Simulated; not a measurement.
K2Se (antifluorite), relaxed with r2SCAN. The symmetry is Fm-3m (No. 225, cubic); a = 7.681 Å in the conventional setting, 37.76 Å³ an atom. Se is surrounded by 8 K at 3.33 Å; K is surrounded by 4 Se at 3.33 Å.

The axes x, y and z are those of this cell:
```xyz
3
Lattice="0.0000 3.8405 3.8405 3.8405 0.0000 3.8405 3.8405 3.8405 0.0000" Properties=species:S:1:pos:R:3 pbc="T T T"
Se    0.0000    0.0000    0.0000
K     1.9202    1.9202    1.9202
K     5.7607    5.7607    5.7607
```

Unstrained: PBE gives an indirect gap of 2.149 eV, from X to Γ; the least direct gap is 2.282 eV at Γ. r2SCAN gives an indirect gap of 2.544 eV, from X to Γ; the least direct gap is 2.677 eV at Γ. With HSE06 the valence top lies at X and the conduction bottom at Γ, 3.008 eV higher; the smallest vertical gap, at Γ, is 3.127 eV. Meshes: PBE 6×6×6, r2SCAN 6×6×6, HSE06 4×4×4. Strains are changes of length per length, and xy shears are angles. After each strain the atoms were relaxed again with r2SCAN in this cell and within any symmetry left, so distortions that break it or need a larger cell weren't tested; points keep the names that they have in the unstrained zone. (Simulation; spin polarisation is off.)

Question: Apply uniaxial -0.34 % along x, other directions held. How far does the gap move, against the unstrained cell?

Answer: PBE: the gap goes from 2.149 to 2.153 eV (+0.005 eV). r2SCAN: the gap goes from 2.544 to 2.549 eV (+0.005 eV). HSE06: the gap goes from 3.008 to 3.014 eV (+0.006 eV). The r2SCAN energy rises by 0.0 meV an atom.

Question: One strain changed the r2SCAN stress by xx -0.23, yy -0.23, zz -0.66 GPa (compression positive) and the gap by -0.070 eV (PBE), -0.070 eV (r2SCAN), -0.080 eV (HSE06). Which kind of strain was it, and roughly how large?

Answer: Uniaxial +2.22 % along z, other directions held. The pattern of the stress gives the kind; the size needs the stiffness, so it is an estimate.

Question: Estimate what xy shear, engineering strain (angle) -2.31 % does to the gap.

Answer: PBE: the gap goes from 2.149 to 2.125 eV (-0.024 eV). r2SCAN: the gap goes from 2.544 to 2.520 eV (-0.024 eV). HSE06: the gap goes from 3.008 to 2.984 eV (-0.024 eV). The r2SCAN energy rises by 0.5 meV an atom.

Spin-orbit coupling is left out.

The meshes of the hybrids are coarse, so their gaps aren't converged to the digits shown.

Wall-clock times with 3 atoms in the input: PBE single point (4 runs), 0.85 to 4 s each; r2SCAN single point (4 runs), 2.7 to 9.3 s each; HSE06 single point (4 runs), 25 to 95 s each. They ran on 4 threads of Arm Neoverse V2 (where recorded). Launch command of the longest: `dft run input.yaml --threads 4 --pin off --max-ram 3686MiB --backend cpu --events-out ev --progress --plain --runs-dir out`. Each time covers all that its run computed. Some hosts were shared, and the program was a development build.
